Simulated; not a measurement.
The cell is ZrS₂, 3R-MoS2 type; cell and atoms were relaxed with r2SCAN+rVV10. Around Zr lie 6 S at 2.58–2.59 Å; around S lie 3 Zr at 2.59 Å; around S lie 3 Zr at 2.58 Å.

Space group R3m:H (No. 160). a = 3.565 Å, b = 3.565 Å, c = 18.518 Å, α = 90.00°, β = 90.00°, γ = 120.00°
```json
{"atom": "Zr", "site": "3a", "symmetry": "3m", "x": "0.6667", "y": "0.3333", "z": "0.3332"}
{"atom": "S", "site": "3a", "symmetry": "3m", "x": "0.3333", "y": "0.6667", "z": "0.0846"}
{"atom": "S", "site": "3a", "symmetry": "3m", "x": "0.0000", "y": "0.0000", "z": "0.2489"}
```

4 runs of a PAW code on this cell differ in the functional (and in the settings that go with it). Levels are in eV from each run's valence top; v1 is the last filled band, c1 the first empty one.

Run A, mean stress +0.9 GPa (compression positive):
```tsv
point	v2	v1	c1	c2
Γ	-1.54	0.00	1.79	3.17
T	-1.47	-1.47	2.37	3.25
H₂	-2.41	-1.34	1.02	2.67
L	-1.43	-0.94	0.52	3.59
S₀	-2.34	-1.37	1.05	2.64
F	-1.65	-1.46	0.53	3.53
```

Run B, mean stress +1.4 GPa (compression positive):
```tsv
point	v2	v1	c1	c2
Γ	-1.46	0.00	1.46	2.93
T	-1.39	-1.39	2.02	3.00
H₂	-2.33	-1.29	0.79	2.32
L	-1.34	-0.91	0.26	3.29
S₀	-2.27	-1.33	0.81	2.29
F	-1.56	-1.41	0.27	3.24
```

Run C, mean stress 0.0 GPa (compression positive):
```tsv
point	v2	v1	c1	c2
Γ	-1.55	0.00	2.43	3.80
T	-1.47	-1.47	3.02	3.88
H₂	-2.56	-1.43	1.61	3.37
L	-1.46	-0.99	0.98	4.37
S₀	-2.49	-1.46	1.64	3.33
F	-1.70	-1.55	0.98	4.31
```

Run D, mean stress -0.1 GPa (compression positive):
```tsv
point	v2	v1	c1	c2
Γ	-1.58	0.00	3.13	4.49
T	-1.49	-1.49	3.74	4.58
H₂	-2.62	-1.47	2.32	4.08
L	-1.48	-1.02	1.65	5.09
S₀	-2.54	-1.51	2.34	4.05
F	-1.72	-1.60	1.66	5.03
```

**Question.** Match the runs to PBE, r2SCAN, HSE06, PBE0.

**Answer.** A is r2SCAN, B is PBE, C is HSE06, D is PBE0. In order of the gap: PBE 0.19, r2SCAN 0.46, HSE06 0.94, PBE0 1.62 eV.

Note: simulated data, non-magnetic, for a generated structure that need not be the stable one.

The program warns that its thresholds are loose for a hybrid's stress.

Timing: 6 timed runs behind this (inputs of 3 atoms) needed 11 s to 6.8 min of wall time each (median 99 s), on 2 threads (processor not recorded). For example: PBE band structure, 11 s; r2SCAN single point, 20 s; r2SCAN+rVV10 relaxation, 2.6 min; PBE0 single point, 6.5 min; HSE06 single point, 6.8 min. The times give a sense of scale, and aren't a controlled comparison. The program was a development build.
